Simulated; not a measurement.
# BaO (WC-type structure)

Computed with an electronic-structure code (plane waves, PAW, 420 eV cutoff): PBE, scalar-relativistic, no spin polarisation, 10×10×10 k-mesh, Gaussian smearing of 0.05 eV; PAW files: the program's generated set soft_2.

```
CELL_PARAMETERS angstrom
3.75890 0.00000 0.00000
-1.87945 3.25531 0.00000
0.00000 0.00000 3.41571
ATOMIC_POSITIONS crystal
Ba 0.00000 0.00000 0.00000
O 0.66667 0.33333 0.50000
```

This is a trial structure: the heavier alkaline earths' oxides and chalcogenides take the rock-salt structure.

The run above is the reference. The same cell was run again with other input settings; several of them aren't fit for production, so the rows show the settings' effect and aren't properties of the material.

| keys changed | outcome | ΔE (meV/atom) | P (GPa) | gap on the mesh (eV) | cell moment (μB) | largest force component (eV/Å) | SCF iterations | rough core-seconds | new warnings |
| --- | --- | --- | --- | --- | --- | --- | --- | --- | --- |
| none (reference) | converged | 0.0 | 0.0 | 2.23 | – | 0.000 | – | – | – |
| scf.mixing.preconditioner: "none" | converged | 0.0 | 0.0 | 2.23 | – | 0.000 | 7 | 5 | – |
| scf.n_extra_bands: 1 | converged | 0.0 | 0.0 | 2.23 | – | 0.000 | 6 | 3 | – |

These changes also left energy (to 0.1 meV/atom), pressure, gap, moment and forces as in the reference: scf.occupations.method: "gaussian" → "methfessel_paxton"; scf.occupations.width: 0.05 → 0.15; scf.mixing.algorithm: "msr1"; scf.mixing.beta: 0.7; scf.mixing.ndim: 2 | accuracy: "low"; scf.convergence.dr2_threshold: 0.0001 | basis.ecutrho_ratio: 4 → 8.

ΔE is the energy with the smearing extrapolated to zero. It is left out where the change alters the Hamiltonian or the spin treatment. The varied runs start from atomic densities (corrected by the program's trained start where that serves), with the default search for lower states unless a row changes it.

Q: What happens with these changes: scf.n_extra_bands: 4; basis.ecutwfc: 420 → "700 eV"; scf.convergence.dr2_threshold: 1e-11?

A: outcome converged, ΔE (meV/atom) -3.0, P (GPa) 0.0, gap on the mesh (eV) 2.23, largest force component (eV/Å) 0.000, SCF iterations 8, rough core-seconds 8.

Changing scf.mixing.preconditioner only steers the path to self-consistency, so the energy stays within 0.5 meV/atom.

2 further runs (cut off, refused for memory, with changed atoms or starts, or in doubt) are left out.

Of the reference: Kohn–Sham gaps of semilocal functionals lie under measured ones, often by a third or more. No spin–orbit coupling, a notable omission for heavy elements.

Hardware used for the timed runs behind this: 2 threads of Arm Neoverse V2. The hosts were shared with other jobs. The program was a development build.
